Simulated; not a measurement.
Input

```yaml
crystal:
  lattice:
    - [3.8700618714, -2.3126027455, 0.0]
    - [3.8700618714, 2.3126027455, 0.0]
    - [0.0, 0.0, 9.8887364343]
  atoms:
    - { symbol: I, position: [0.8457316503, 0.1542683497, 0.1200270611] }
    - { symbol: I, position: [0.6542683497, 0.3457316503, 0.6200270611] }
    - { symbol: I, position: [0.1542683497, 0.8457316503, 0.8799729389] }
    - { symbol: I, position: [0.3457316503, 0.6542683497, 0.3799729389] }
hamiltonian:
  xc: r2scan
  pseudopotentials:
    kind: paw
    paw:
      I: "pseudopotentials/I.paw"
basis:
  ecutwfc: 500
  fft_grid_basis: typed
kpoints:
  mp_grid: { grid: [8, 8, 4], shift: [0, 0, 0] }
magnetization:
  spin_polarized: false
scf:
  occupations: { method: cold, width: 0.3 }
  lower_state_search: "off"
output:
  stress: true
```

and its output:

```
Engine: dft, x86_64-unknown-linux-gnu
Pseudopotentials: kind: paw
Pseudopotential: I, paw, valence charge 17, recommended cutoff 500 eV (meta_gga) 
Functional definition: r2SCAN
  parameter k0 = 0.174
  parameter k1 = 0.065
  parameter a1 = 4.9479
  exchange = r2scan_x(k0 = k0, k1 = k1, a1 = a1)
  correlation = r2scan_c
Crystal: 4 atoms, lattice volume = 177.007 Å³
Basis set: ecut = 500 eV, 4507 PW (Γ), exchange–correlation on 144×144×300 points (64 copies of the dense FFT grid, shifted against one another)
Bands: 39, of which v1, the nominal top of the filled ones, is band 34 counted from 1 (33 counted from 0)
Symmetry: 8 space group operations
Space group: Cmce (ITA 64), of the structure as read, at distance tolerance 5.6e-5 Å
k-points: 63 of 256
Non-local potential: I, projectors of the file, l = 0: 2, l = 1: 2, l = 2: 2, l = 3: 2
PAW form: soft (Blöchl's): semilocal exchange-correlation on the pseudo side does not see the compensation charge
PAW frozen core: I, regenerated for the run's functional (the file was generated under x = pbe(κ = 0.804, μ = 0.2195149727645171), c = pbe(β = 0.06672455060314922))
PAW one-centre angular grid: I, 590 points (default); XC on 160 Gauss nodes
Initial density: superposition of atomic densities (neutral atoms: chi_scale 0, normalization atom), corrected by the library's trained network
Initial wavefunctions: pseudopotential atomic-orbital guess
Functional: x = r2scan, c = r2scan; τ floored in thin density (d = 2e-4 eV/Å³)
SCF iter   1: F=—  HF=-30112.081876 eV  |F-HF|=—  |Δ(HF+E_count)|=         —  Δρ=2.94e-3  dr2=1.64e-2  dr2_τ=6.21e-3  ethr=1.77e-3  ⟨swp⟩=7.3  Hψ=10394  notcnv=0
SCF iter   2: F=—  HF=-30112.086316 eV  |F-HF|=—  |Δ(HF+E_count)|=   4.60e-3  S|Δr|=   1.11e-3  Δρ=1.62e-3  dr2=4.45e-3  dr2_τ=3.67e-5  ethr=2.41e-5  ⟨swp⟩=2.0  Hψ=3694  notcnv=0
SCF iter   3: F=—  HF=-30112.085780 eV  |F-HF|=—  |Δ(HF+E_count)|=   4.89e-4  S|Δr|=   4.23e-4  Δρ=4.36e-4  dr2=2.97e-4  dr2_τ=1.90e-5  ethr=6.54e-6  ⟨swp⟩=2.0  Hψ=4596  notcnv=0
SCF iter   4: F=—  HF=-30112.085667 eV  |F-HF|=—  |Δ(HF+E_count)|=   7.78e-5  S|Δr|=   1.94e-4  Δρ=1.75e-4  dr2=4.69e-5  dr2_τ=8.54e-7  ethr=4.37e-7  ⟨swp⟩=2.0  Hψ=4604  notcnv=0
SCF iter   5: F=—  HF=-30112.085631 eV  |F-HF|=—  |Δ(HF+E_count)|=   2.92e-5  S|Δr|=   3.91e-5  Δρ=2.90e-5  dr2=1.51e-6  dr2_τ=7.86e-8  ethr=6.90e-8  ⟨swp⟩=2.0  Hψ=4608  notcnv=0
SCF iter   6: F=—  HF=-30112.085631 eV  |F-HF|=—  |Δ(HF+E_count)|=   1.51e-7  S|Δr|=   3.16e-6  Δρ=1.20e-5  dr2=3.60e-7  dr2_τ=6.05e-9  ethr=2.22e-9  ⟨swp⟩=2.0  Hψ=4615  notcnv=0
SCF iter   7: F=-30112.085634 eV  HF=-30112.085634 eV  |F-HF|=3.98e-9  |Δ(HF+E_count)|=   2.63e-7  S|Δr|=   1.53e-5  Δρ=2.72e-6  dr2=1.01e-8  dr2_τ=1.70e-10  ethr=1.47e-10  ⟨swp⟩=6.0  Hψ=9074  notcnv=0
Mixer restart at iter 7: flushing history
SCF iter   8: F=—  HF=-30112.092914 eV  |F-HF|=—  |Δ(HF+E_count)|=         —  Δρ=1.36e-5  dr2=4.57e-7  dr2_τ=6.69e-9  ethr=1.48e-11  ⟨swp⟩=2.2  Hψ=4630  notcnv=0  defer=2
SCF iter   9: F=-30112.092914 eV  HF=-30112.092914 eV  |F-HF|=1.14e-8  |Δ(HF+E_count)|=   1.06e-7  S|Δr|=   2.38e-9  Δρ=3.10e-6  dr2=1.88e-8  dr2_τ=6.58e-10  ethr=1.48e-11  ⟨swp⟩=2.5  Hψ=9451  notcnv=0
SCF 1 converged in 9 iterations: F = -30112.092914 eV  dr2 = 1.88e-8
SCF converged after 9 iterations
Stability not checked: this state was not tested for a lower state beside it, because cold or Methfessel-Paxton smearing, or corrected tetrahedra, fill the levels in a way that the test cannot read (fill_not_monotonic; see scf.lower_state_search)
Free energy (F): -30112.092914 eV
F+E_penalty+E_count: -30112.092915 eV  (lagrangian_ev)
Harris-Foulkes:  -30112.092914 eV  (|F-HF|=1.14e-8)
Internal energy: -30112.092914 eV  (E = F + TS)
E sigma→0 (E₀):  -30112.092914 eV
Fermi energy:    4.892439 eV
Smearing:        width narrowed from 0.3000 eV (input) to 0.1710 eV after iteration 7, whose occupations did not sum to the number of electrons (Fermi level in a gap)
Step filling:    the computed levels leave a gap of 1.2181 eV = 7.1 smearing widths at the electron count; against every level under it full and every level over it empty, smearing changes F+E_penalty+E_count by +9.38e-8 meV and its σ→0 estimate by -2.76e-6 meV
--- Per-component energies (eV) ---
  E_band       = -1680.349407
  E_kinetic    = 751.491063
  E_local      = -8368.873845  (includes V_loc(G=0)·N_el)
  E_nonlocal   = -367.559790
  E_hartree    = 4262.803644
  E_xc         = -481.536448
  E_vxc        = -556.107925  (∫ρ·V_xc dr)
  E_paw        = -19347.928464  (= ΣΔE_a)
  E_vpaw       = -1697.749256  (= ΣTr[D̂ρ^β])
  E_aug_tail   = -0.000116  (compensation charges beyond the density's cutoff)
  E_vtau       = 32.851444  (kinetic-family band-sum trace: ∫τ·v_τ [+ j·A + Jᵃ·Aᵃ] dr)
  E_ewald      = -6560.781170
  E_core_change = 0.292212  (= ΣΔE_core)
  E_smearing   = 0.000000  (= −TS)
  E_closure    = -0.000000  (closes the sum)
  E_count      = -0.000000  (occupations off the electron count; not in F)
  Σ components = -30112.092914   (vs F -30112.092914, Δ=0.00e0)
--- Stress (GPa, compression-positive) ---
        0.010762       0.000000       0.000000
        0.000000      -0.010352       0.000000
        0.000000       0.000000      -0.049184
  P = ⅓ Tr σ = -0.0163 GPa (-0.163 kbar)
```

Command:

```sh
dft run input.yaml --threads 2 --pin off --max-ram 5120MiB --backend cpu --events-out ev --progress --plain --runs-dir out
```

On 2 threads of Intel(R) Xeon(R) Platinum 8375C CPU @ 2.90GHz (Ice Lake) (shared host) this took about 19 s of wall time and 38 s of CPU time, with 1.1 GiB at the peak.
